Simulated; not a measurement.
# Settings compared: MnO2

The input file (plane waves):

```yaml
crystal:
  lattice:
    - [4.562703, 0.0, 0.0]
    - [0.0, 4.562703, 0.0]
    - [0.0, 0.0, 3.107988]
  atoms:
    - { symbol: O, position: [0.3046, 0.3046, 0.0] }
    - { symbol: O, position: [0.1954, 0.8046, 0.5] }
    - { symbol: O, position: [0.6954, 0.6954, 0.0] }
    - { symbol: O, position: [0.8046, 0.1954, 0.5] }
    - { symbol: Mn, position: [0.0, 0.0, 0.0] }
    - { symbol: Mn, position: [0.5, 0.5, 0.5] }
  symmetry: { tolerance: 0.0003 }
kpoints:
  mp_grid: { grid: [4, 4, 6], shift: [0, 0, 0] }
magnetization:
  spin_polarized: false
scf:
  occupations: { method: cold, width: 0.1468 }
hamiltonian:
  pseudopotentials: { kind: paw }
  xc: pbe
basis:
  ecutwfc: 420
output:
  forces: true
  stress: true
  eigenvalues: true
  write_density: true
  write_potential: true
  elf: true
  volumetric_format: npy
```

Launch command:

```bash
dft run input.yaml --threads 1 --pin off --max-ram 2560MiB --backend cpu --events-out ev --progress --plain --runs-dir out
```

Origin of the cell: a known structure type with other elements, at an estimated volume, so it need not be a known compound.

Output of this run (shortened):

```
Pseudopotentials: kind: paw
Pseudopotential: O, paw, valence charge 6, recommended cutoff 420 eV (normal), O.paw
Pseudopotential: Mn, paw, valence charge 15, recommended cutoff 420 eV (normal), Mn.paw
Functional definition: PBE
  exchange = pbe_x(kappa = kappa, mu = beta*pi^2/3)
  correlation = pbe_c(beta = beta)
Crystal: 6 atoms, lattice volume = 64.703 Å³
Basis set: ecut = 420 eV, 1243 PW (Γ), exchange–correlation on 64×64×48 points (8 copies of the dense FFT grid, shifted against one another)
Bands: 33, of which v1, the nominal top of the filled ones, is band 27 counted from 1 (26 counted from 0)
Symmetry: 16 space group operations
Space group: P42/mnm (ITA 136), of the structure as read, at distance tolerance 1.2e-3 Å
k-points: 24 of 96
[… 4 lines left out …]
Initial density: superposition of atomic densities (neutral atoms: chi_scale 0, normalization atom), corrected by the library's trained network
Functional: x = pbe(κ = 0.804, μ = 0.219515), c = pbe(β = 0.066725)
SCF iter   1: F=—  HF=-10064.730632 eV  Δρ=8.83e-3  dr2=1.24e-2
SCF iter   2: F=—  HF=-10064.735458 eV  S|Δr|=    0.00e0  Δρ=1.11e-2  dr2=2.22e-2
SCF iter   3: F=—  HF=-10064.728717 eV  S|Δr|=    0.00e0  Δρ=2.01e-3  dr2=7.40e-4
SCF iter   4: F=—  HF=-10064.728593 eV  S|Δr|=    0.00e0  Δρ=1.21e-3  dr2=2.45e-4
SCF iter   5: F=—  HF=-10064.728525 eV  S|Δr|=    0.00e0  Δρ=1.24e-4  dr2=2.85e-6
SCF iter   6: F=—  HF=-10064.728576 eV  S|Δr|=    0.00e0  Δρ=2.77e-5  dr2=3.10e-7
SCF iter   7: F=-10064.728576 eV  HF=-10064.728576 eV  S|Δr|=    0.00e0  Δρ=6.49e-6  dr2=2.22e-8
SCF 1 converged in 7 iterations: F = -10064.728576 eV  dr2 = 2.22e-8
SCF converged after 7 iterations
Stability not checked: this state was not tested for a lower state beside it, because cold or Methfessel-Paxton smearing, or corrected tetrahedra, fill the levels in a way that the test cannot read (fill_not_monotonic; […]
Free energy (F): -10064.728576 eV
Harris-Foulkes:  -10064.728576 eV  (|F-HF|=1.24e-8)
Internal energy: -10064.729467 eV  (E = F + TS)
E sigma→0 (E₀):  -10064.728873 eV
Entropy (-TS):   0.000891 eV (0.149 meV/atom)
Fermi energy:    8.253101 eV
--- Per-component energies (eV) ---
  E_band       = -687.331297
  E_kinetic    = 1282.756387
  E_local      = -5790.980647  (includes V_loc(G=0)·N_el)
  E_nonlocal   = 663.509122
  E_hartree    = 2266.318713
  E_xc         = -514.760697
  E_vxc        = -657.322463  (∫ρ·V_xc dr)
  E_paw        = -3218.245593  (= ΣΔE_a)
  E_vpaw       = -717.949115  (= ΣTr[D̂ρ^β])
  E_aug_tail   = 0.009322  (compensation charges beyond the density's cutoff)
  E_ewald      = -4753.336074
  E_smearing   = 0.000891  (= −TS)
  Σ components = -10064.728576   (vs F -10064.728576, Δ=0.00e0)
--- Forces (eV/Å), atoms counted from 1 ---
  atom   1  O      0.148927     0.148927    -0.000000
  atom   2  O     -0.148927     0.148927     0.000000
  atom   3  O     -0.148927    -0.148927     0.000000
  atom   4  O      0.148927    -0.148927    -0.000000
  atom   5  Mn    -0.000000    -0.000000    -0.000000
  atom   6  Mn     0.000000     0.000000     0.000000
  max |Σ_I F_I| component: 2.78e-17 eV/Å
--- Stress (GPa, compression-positive) ---
      -26.869033       0.000000       0.000000
        0.000000     -26.869033       0.000000
        0.000000       0.000000     -42.888269
  P = ⅓ Tr σ = -32.2088 GPa (-322.088 kbar)
```

The same input was run again with these changes:

1. `scf.n_extra_bands` default → 2; `basis.ecutwfc` 420 → "600 eV"
2. `scf.mixing.algorithm` default → msr1; `scf.mixing.beta` default → 0.7
3. `scf.occupations.method` cold → methfessel_paxton; `scf.occupations.width` 0.1468 → 0.2
4. `accuracy` default → high

```tsv
run	end	SCF iterations	P (GPa)	max force component (eV/Å)	gap on mesh (eV)	moment (μB)	ΔE(σ→0) (meV/atom)
base	converged	7	-32.21	0.149	none	–	0
1	converged	8	-32.20	0.149	–	–	-4.38
2	converged	7	-32.21	0.149	none	–	0.00
3	converged	7	-32.14	0.150	–	–	-1.18
4	converged	10	-32.21	0.149	none	–	0.00
```

Energies are compared only where functional, datasets, charge and starting cell are the same.

Caveats of the base run: no spin polarisation, so a magnetic state may lie lower; the given cell is far from equilibrium, with atoms too close or a volume far off; the k mesh is coarse if the cell is a metal.

Run 3: wide smearing.

The base run took 2.4 s on 1 thread of Intel(R) Xeon(R) Platinum 8488C (Sapphire Rapids), on a shared host, peak memory 0.41 GiB, from the program's own first density.
